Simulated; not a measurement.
Y4Sc2O9 on the sites of the B-type structure (relaxed group Cm) at its r2SCAN geometry, run at 4 levels of theory. Non-magnetic throughout. Whether this structure exists isn't addressed.

The PBE+SOC input:
```yaml
crystal:
  lattice:
    - [6.8955510315, -1.6919218716, -0.0230897119]
    - [6.8955510315, 1.6919218716, -0.0230897119]
    - [-1.5298202543, 0.0, 8.2820422074]
  atoms:
    - { symbol: "Y", position: [0.3672229554, 0.3672229554, 0.5139960896] }
    - { symbol: "Y", position: [0.6374123763, 0.6374123763, 0.4837792074] }
    - { symbol: "Y", position: [0.9673018395, 0.9673018395, 0.1805465391] }
    - { symbol: "Y", position: [0.3070677424, 0.3070677424, 0.864880657] }
    - { symbol: Sc, position: [0.6918776394, 0.6918776394, 0.1351104267] }
    - { symbol: Sc, position: [0.0302927287, 0.0302927287, 0.8173443213] }
    - { symbol: O, position: [0.8790892293, 0.8790892293, 0.7207681433] }
    - { symbol: O, position: [0.1649395231, 0.1649395231, 0.9720512751] }
    - { symbol: O, position: [0.2143574255, 0.2143574255, 0.6182803833] }
    - { symbol: O, position: [0.5376685622, 0.5376685622, 0.676701763] }
    - { symbol: O, position: [0.475484151, 0.475484151, 0.3489518279] }
    - { symbol: O, position: [0.4887926605, 0.4887926605, -0.0072414403] }
    - { symbol: O, position: [0.8165510032, 0.8165510032, 0.0366685908] }
    - { symbol: O, position: [0.7918515635, 0.7918515635, 0.3657669918] }
    - { symbol: O, position: [0.1300906097, 0.1300906097, 0.2723952242] }
kpoints:
  mp_grid: { grid: [8, 8, 4] }
  band_path:
    path:
      - [0.0, 0.0, 0.0]
      - [-0.2655837117, 0.2655837117, 0.0]
      - [0.2655837117, 0.7344162883, 0.0]
      - [0.5, 0.5, 0.0]
      - [0.5, 0.5, -0.5]
      - [0.2608645279, 0.7391354721, -0.5]
      - [-0.2608645279, 0.2608645279, -0.5]
      - [0.0, 0.0, -0.5]
      - [0.0, 0.5, -0.5]
      - [0.375, 0.375, -0.25]
    npoints: 1
hamiltonian:
  xc: pbe
scf:
  occupations: { method: fixed }
  n_extra_bands: 14
magnetization:
  noncollinear: true
  spin_orbit: true
output:
  forces: true
  stress: true
  eigenvalues: true
```

Main results, then, where recorded, the levels near the gap in eV from the Fermi energy (columns number the bands from 0), one row a point of the path (Γ, C, C₂, Y₂, M₂, D, D₂, A, L₂, (3/8, 3/8, -1/4)):
```
Crystal: 15 atoms, lattice volume = 193.129 Å³
Symmetry: 2 space group operations + 2 with time reversal
Magnetic group: BNS 8.33 (UNI 40)
```
```
Basis set: ecut = 420 eV, 3777 PW (Γ), FFT grids on a1−a2, a2, a3
k-points: 78 of 256 (time reversal used)
SCF 1 converged in 11 iterations: F = -24806.462346 eV  dr2 = 5.43e-8
Free energy (F): -24806.462346 eV
Fermi energy:    9.336241 eV
--- Forces (eV/Å), atoms counted from 1 ---
  atom   1  Y       0.01695      0.00000    -0.01714
  atom   2  Y     -0.01893      0.00000      0.00581
  atom   3  Y       0.02882      0.00000    -0.00579
  atom   4  Y     -0.00830      0.00000      0.01420
  atom   5  Sc    -0.02051      0.00000    -0.00788
  atom   6  Sc      0.01423      0.00000    -0.03477
  atom   7  O     -0.04665      0.00000    -0.01714
  atom   8  O       0.02689      0.00000    -0.00737
  atom   9  O     -0.02333      0.00000      0.02081
  atom  10  O       0.02448      0.00000    -0.02466
  atom  11  O     -0.01256      0.00000      0.01518
  atom  12  O     -0.02231      0.00000      0.02861
  atom  13  O       0.01029      0.00000      0.00170
  atom  14  O       0.02363      0.00000      0.00569
  atom  15  O       0.00735      0.00000      0.02269
--- Stress (GPa, compression-positive) ---
        2.702116       0.000000      -0.047934
        0.000000       2.683048       0.000000
       -0.047934       0.000000       2.651156
  P = ⅓ Tr σ = 2.6788 GPa (26.788 kbar)
```

PBE+SOC gives an indirect gap of 3.80 eV, from Γ to Y₂; the least direct gap is 4.00 eV at k = (3/8, 3/8, -1/4).

Question: In the first input these blocks are replaced (the band path and keys that only write files left aside):
```yaml
hamiltonian:
  xc: r2scan
scf:
  occupations: { method: fixed }
  n_extra_bands: 7
```
(magnetization left out)
What comes out?

Answer:
```
Basis set: ecut = 500 eV, 4879 PW (Γ), FFT grids on a1−a2, a2, a3
k-points: 78 of 256 (time reversal used)
SCF 1 converged in 9 iterations: F = -24871.162909 eV  dr2 = 8.08e-9
Free energy (F): -24871.162909 eV
Fermi energy:    9.002525 eV
--- Forces (eV/Å), atoms counted from 1 ---
  atom   1  Y       0.00054      0.00000      0.00245
  atom   2  Y     -0.00017      0.00000      0.00280
  atom   3  Y     -0.00012      0.00000    -0.00175
  atom   4  Y     -0.00034      0.00000    -0.00006
  atom   5  Sc    -0.00063      0.00000    -0.00325
  atom   6  Sc    -0.00047      0.00000    -0.00211
  atom   7  O       0.00114      0.00000    -0.00015
  atom   8  O       0.00171      0.00000      0.00018
  atom   9  O     -0.00084      0.00000    -0.00134
  atom  10  O     -0.00003      0.00000    -0.00008
  atom  11  O     -0.00040      0.00000      0.00026
  atom  12  O     -0.00062      0.00000      0.00089
  atom  13  O     -0.00035      0.00000      0.00206
  atom  14  O       0.00002      0.00000      0.00030
  atom  15  O       0.00055      0.00000    -0.00023
--- Stress (GPa, compression-positive) ---
        0.003214       0.000000       0.002878
        0.000000       0.010771       0.000000
        0.002877       0.000000       0.010038
  P = ⅓ Tr σ = 0.0080 GPa (0.080 kbar)
```
```tsv
band_57	band_58	band_59	band_60	band_61	band_62
-0.235	-0.078	0.000	4.567	4.863	5.117
-0.441	-0.377	-0.116	5.026	5.325	5.497
-0.441	-0.377	-0.116	5.026	5.325	5.497
-0.434	-0.287	-0.213	4.317	4.951	5.049
-0.385	-0.261	-0.054	4.512	4.871	5.171
-0.554	-0.414	-0.175	5.198	5.249	5.461
-0.554	-0.414	-0.175	5.198	5.249	5.461
-0.422	-0.129	-0.043	4.742	4.848	5.149
-0.593	-0.406	-0.151	5.214	5.251	5.501
-0.438	-0.296	-0.086	4.423	4.880	5.123
```
The r2SCAN gap is indirect, 4.32 eV (Γ to Y₂), below the direct gap of 4.51 eV at k = (3/8, 3/8, -1/4). The mean stress is close to zero (0.01 GPa).

HSE06. Against the first input these blocks differ (the band path and keys that only write files left aside):
```yaml
kpoints:
  mp_grid: { grid: [4, 4, 2] }
hamiltonian:
  xc: hse06
scf:
  occupations: { method: fixed }
  n_extra_bands: 7
```
(magnetization left out)

```
Basis set: ecut = 420 eV, 3777 PW (Γ), FFT grids on a1−a2, a2, a3
k-points: 14 of 32 (time reversal used)
SCF 1 stopped early in 3 iterations: F = -24803.442152 eV  dr2 = 7.63e-4
Exchange kernel: α = 0.2500, screened, ω = 0.2079 Å⁻¹, Wigner–Seitz truncation, v(0) = 1031.8356 eV·Å³, q-mesh 4×4×2
SCF 2 stopped early in 8 iterations: F = -24813.189024 eV  dr2 = 7.63e-6
hybrid outer 1: dexx = +9.566e-2 eV, tail = 1.41e-4 eV
SCF 3 converged in 6 iterations: F = -24813.188815 eV  dr2 = 1.99e-9
hybrid outer 2: dexx = +4.445e-6 eV, tail = 4.58e-8 eV, Δε = 4.26e-3 eV, ΔF = 6.06e-3 eV/Å
Free energy (F): -24813.188815 eV
Fermi energy:    8.282978 eV
--- Forces (eV/Å), atoms counted from 1 ---
  atom   1  Y     -0.07525      0.00000    -0.05243
  atom   2  Y       0.05171      0.00000      0.05877
  atom   3  Y       0.02003      0.00000      0.02455
  atom   4  Y     -0.01429      0.00000      0.01853
  atom   5  Sc      0.07550      0.00000    -0.01599
  atom   6  Sc    -0.03050      0.00000    -0.03021
  atom   7  O       0.04551      0.00000      0.01181
  atom   8  O     -0.00239      0.00000      0.01059
  atom   9  O       0.00109      0.00000    -0.03726
  atom  10  O     -0.01034      0.00000      0.02380
  atom  11  O       0.01186      0.00000    -0.05125
  atom  12  O     -0.03021      0.00000      0.03442
  atom  13  O       0.02662      0.00000    -0.03643
  atom  14  O     -0.00149      0.00000      0.06059
  atom  15  O     -0.06796      0.00000    -0.01939
--- Stress (GPa, compression-positive) ---
       -0.991434       0.000000      -0.180203
        0.000000      -1.104811       0.000000
       -0.180203       0.000000      -1.135585
  P = ⅓ Tr σ = -1.0773 GPa (-10.773 kbar)
```
```tsv
band_57	band_58	band_59	band_60	band_61	band_62
-0.247	-0.073	0.000	5.676	6.070	6.254
-0.498	-0.386	-0.170	6.256	6.552	6.817
-0.498	-0.386	-0.170	6.256	6.552	6.817
-0.432	-0.319	-0.242	5.396	6.196	6.219
-0.398	-0.272	-0.070	5.630	6.036	6.384
-0.567	-0.451	-0.237	6.436	6.515	6.710
-0.567	-0.451	-0.237	6.436	6.515	6.710
-0.437	-0.133	-0.050	5.898	6.053	6.285
-0.618	-0.450	-0.204	6.427	6.542	6.765
-0.453	-0.320	-0.104	5.523	6.064	6.330
```

HSE06 gives an indirect gap of 5.40 eV, from Γ to Y₂; the least direct gap is 5.63 eV at k = (3/8, 3/8, -1/4). The mean pressure at these positions is -1.1 GPa, compression counted positive. (The program warns that its thresholds are loose for a hybrid's stress.)

PBE0. Against the first input these blocks differ (the band path and keys that only write files left aside):
```yaml
kpoints:
  mp_grid: { grid: [4, 4, 2] }
hamiltonian:
  xc: pbe0
scf:
  occupations: { method: fixed }
  n_extra_bands: 7
```
(magnetization left out)

```
Basis set: ecut = 420 eV, 3777 PW (Γ), FFT grids on a1−a2, a2, a3
k-points: 14 of 32 (time reversal used)
SCF 1 stopped early in 3 iterations: F = -24803.440730 eV  dr2 = 7.52e-4
Exchange kernel: α = 0.2500, full range, Wigner–Seitz truncation, v(0) = 11088.1242 eV·Å³, q-mesh 4×4×2
SCF 2 stopped early in 10 iterations: F = -24813.603594 eV  dr2 = 2.00e-6
hybrid outer 1: dexx = +1.248e-1 eV, tail = 1.44e-4 eV
SCF 3 converged in 6 iterations: F = -24813.603813 eV  dr2 = 2.76e-9
hybrid outer 2: dexx = +4.582e-6 eV, tail = 6.61e-8 eV, Δε = 3.63e-3 eV, ΔF = 5.82e-3 eV/Å
Free energy (F): -24813.603813 eV
Fermi energy:    7.893113 eV
--- Forces (eV/Å), atoms counted from 1 ---
  atom   1  Y     -0.07234      0.00000    -0.05101
  atom   2  Y       0.05016      0.00000      0.05895
  atom   3  Y       0.01323      0.00000      0.02235
  atom   4  Y     -0.01351      0.00000      0.01480
  atom   5  Sc      0.07565      0.00000    -0.01404
  atom   6  Sc    -0.02453      0.00000    -0.02780
  atom   7  O       0.04605      0.00000      0.01208
  atom   8  O     -0.00760      0.00000      0.01018
  atom   9  O       0.00238      0.00000    -0.03470
  atom  10  O     -0.01173      0.00000      0.02424
  atom  11  O       0.01183      0.00000    -0.04844
  atom  12  O     -0.02785      0.00000      0.03035
  atom  13  O       0.02484      0.00000    -0.03196
  atom  14  O     -0.00433      0.00000      0.05462
  atom  15  O     -0.06243      0.00000    -0.01945
--- Stress (GPa, compression-positive) ---
       -0.984543       0.000000      -0.172172
        0.000000      -1.071587       0.000000
       -0.172172       0.000000      -1.103244
  P = ⅓ Tr σ = -1.0531 GPa (-10.531 kbar)
```
```tsv
band_57	band_58	band_59	band_60	band_61	band_62
-0.249	-0.072	0.000	6.429	6.832	7.010
-0.505	-0.390	-0.176	7.017	7.316	7.583
-0.505	-0.390	-0.176	7.017	7.316	7.583
-0.438	-0.322	-0.245	6.150	6.958	6.982
-0.400	-0.274	-0.070	6.385	6.798	7.148
-0.572	-0.456	-0.243	7.196	7.280	7.477
-0.572	-0.456	-0.243	7.196	7.280	7.477
-0.437	-0.135	-0.051	6.659	6.816	7.045
-0.625	-0.456	-0.210	7.186	7.308	7.533
-0.455	-0.323	-0.104	6.277	6.825	7.093
```

PBE0 gives an indirect gap of 6.15 eV, from Γ to Y₂; the least direct gap is 6.38 eV at k = (3/8, 3/8, -1/4). With the atoms held, the mean pressure is -1.1 GPa (compression positive). The stress of a hybrid is loosely converged here.

Small level splittings and stresses of the hybrids carry the error of their coarser meshes.

Totals of different functionals, or with and without spin-orbit coupling, can't be compared.

Only the levels marked +SOC include spin-orbit coupling.

The meshes of the hybrids are coarse, so their gaps aren't converged to the digits shown.

Cost: 7 timed runs behind this (inputs of 15 atoms) took 15 s to 3.9 min of wall time each (median 83 s), on one NVIDIA H100 GPU, with 2 threads of AMD EPYC 7R13 (Zen 3). Of these: PBE band structure, 15 s; r2SCAN relaxation, 60 s; r2SCAN single point, 83 s; PBE0 single point, 2.3 min; HSE06 single point, 2.9 min; PBE relaxation, 3.9 min. This isn't a like-for-like benchmark. The hosts were shared, and the program was a development build.
